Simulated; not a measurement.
One element of this relaxed crystal is hidden as X:

```
cell (Å)
  0.000 2.435 2.435
  2.435 0.000 2.435
  2.435 2.435 0.000
  H 0.0000 0.0000 0.0000
  X 0.5000 0.5000 0.5000
```

All-electron LAPW under PBE, scalar-relativistic and without spin polarisation, finds it within 0.04 GPa of zero pressure, with a formation energy of 0.88 eV/atom from the elements, no gap. The structure needn't be the ground state.

Task: Which element is X?

Result: Br, which makes the crystal HBr. Neighbours weren't tried against these numbers.

Of two timed runs behind this (inputs of 2 atoms), the shorter took 0.95 s of wall time and the longer 7 s, on one thread of Arm Neoverse V1. The hosts were shared, and the program was a development build.
